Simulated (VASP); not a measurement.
Set up this calculation in VASP 6.6.1, as the native input.

* Task: work function
* Functional: PBE
* Potentials or basis: VASP PAW PBE potentials, release 64 (Si, Ni, H)
* Cutoff: 520 eV
* k mesh: 10 × 10 × 1
* Occupations: methfessel-paxton, width 0.1 eV
* Spin: no spin polarisation
* Dipole correction: yes
* Further INCAR settings: ALGO = Normal; EDIFF = 1e-06

The structure of Si12Ni2H (an interface model) lies in POSCAR:

```
Si12Ni2H                                
1.0
    3.8668983000      0.0000000000      0.0000000000
   -1.9334491000      3.3488322000      0.0000000000
    0.0000000000      0.0000000000     29.9752887400
  Si              Ni              H             
    12     2     1
Direct
     0.0000000000000000    1.0000000000000000    0.2474522359678183
     0.6666669999999968    0.3333330000000032    0.2728646157919430
     0.6666669999999968    0.3333330000000032    0.3516952523929132
     0.3333330000000032    0.6666669999999968    0.3780302629677055
     0.3333330000000032    0.6666669999999968    0.4569406131859465
     0.0000000000000000    1.0000000000000000    0.4829369676367432
     0.0000000000000000    1.0000000000000000    0.5627920745243350
     0.6666669999999968    0.3333330000000032    0.5923225959029673
     0.0000000000000000    1.0000000000000000    0.6527956483137833
     0.3333340000000007    0.6666659999999993    0.7010303098332251
     0.6666669999999968    0.3333330000000032    0.7544181642690709
     1.0000000000000000    1.0000000000000000    0.8009500546576775
     0.6666669999999968    0.3333330000000032    0.6739533797261720
     0.3333340000000007    0.6666659999999993    0.7779089014996049
     0.0000000000000000    1.0000000000000000    0.1972350133300945
```

The cell was built by a generator and needn't be a form met in nature.

These files were run (other wordings do the same):

INCAR

```
SYSTEM = Si12Ni2H
PREC = Accurate ; ENCUT = 520
EDIFF = 1E-6 ; ISMEAR = 1
SIGMA = 0.1 ; LREAL = .FALSE.
LASPH = .TRUE. ; NELM = 150
ALGO = Normal ; ISIF = 2
LWAVE = .FALSE. ; LCHARG = .TRUE.
LDIPOL = .TRUE. ; IDIPOL = 3
DIPOL = 0.5 0.5 0.527 ; GGA = PE
LVHAR = .TRUE. ; LVACPOTAV = .TRUE.
KPAR = 4
```

KPOINTS

```
regular mesh
0
G
  10 10 1
  0 0 0
```

Potentials or basis: VASP PAW PBE potentials, release 64 (Si, Ni, H).

Command:

```console
$ cat potpaw_PBE.64/Si/POTCAR potpaw_PBE.64/Ni/POTCAR potpaw_PBE.64/H/POTCAR > POTCAR
$ mpirun -np 4 vasp_std > vasp.out
```

Results of the run:

```
Largest force                   : 0.015 eV/Å
Band gap on the k mesh          : none (metal or under the smearing width)
Work function of the upper face : 4.42 eV
Work function of the lower face : 4.32 eV
```

Wall time 4.2 min on 4 MPI ranks on Intel(R) Xeon(R) 6975P-C (Granite Rapids), with other jobs on the host, peak memory 0.58 GiB a rank.
